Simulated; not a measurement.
## Al started on a N site in wurtzite AlN, 96 atoms, charge −2

All numbers come from an electronic-structure code (PAW, plane waves, no spin–orbit coupling) at the single k point (¼, ¼, ¼) without its symmetry partners. The atoms were relaxed with PBEsol in a fixed cell; other functionals are single points on those atoms unless said otherwise. The valence top and gap of the host come from its small cell on a dense mesh, with the band extrema sought between the mesh points, lined up by the mean potential, PBEsol gap 4.09 eV, HSE06 gap 5.54 eV. The charge correction uses an assumed dielectric constant of 8.5.

Cell: a = 9.341 Å, b = 10.787 Å, c = 9.967 Å, α = 90.00°, β = 90.00°, γ = 90.00°.

Nearest atoms after relaxation, from the placed atom (for vacancies from the middle of the vacant sites): Al at 2.27 Å, Al at 2.27 Å, Al at 2.28 Å, Al at 2.36 Å, Al at 2.54 Å, N at 3.08 Å, N at 3.10 Å, N at 3.11 Å.

Chemical potentials μ are those of reference phases of the elements at zero temperature by the same functional (the usual solids, diamond for C, grey Sn, and the molecules H2, N2, O2, F2, Cl2, Br2 and S8).

```tsv
functional	E(defect) − E(host) − Σ nμ + q·E_VBM (eV)	monopole (eV)	alignment (eV)	formation energy at E_F = VBM (eV)	moment (μB)	wall time, shared host
PBEsol	17.27	0.95	0.03	18.25	0 (no spin)	11 s on NVIDIA GB200 (relaxation)
HSE06	19.44	0.95	0.05	20.44	0 (no spin)	15 s on NVIDIA GB200
```

HSE06 one-electron levels near the gap (the ten most localised at most), from the host's valence top, not corrected for the charge's images:

```csv
level (eV),spin,filling,atoms sharing it,element of the atom with most weight
-0.30,both,2.00,37.4,spread
-0.22,both,2.00,25.7,N
-0.15,both,2.00,25.4,Al
0.19,both,2.00,6.0,N
3.04,both,2.00,7.8,Al
3.20,both,2.00,7.9,Al
3.42,both,2.00,7.7,Al
```

All elements are taken at their own reference at once; growth conditions shift these energies, within the limits that competing phases set.

One k point and a cell of this size can leave errors of several tenths of an eV in such numbers.
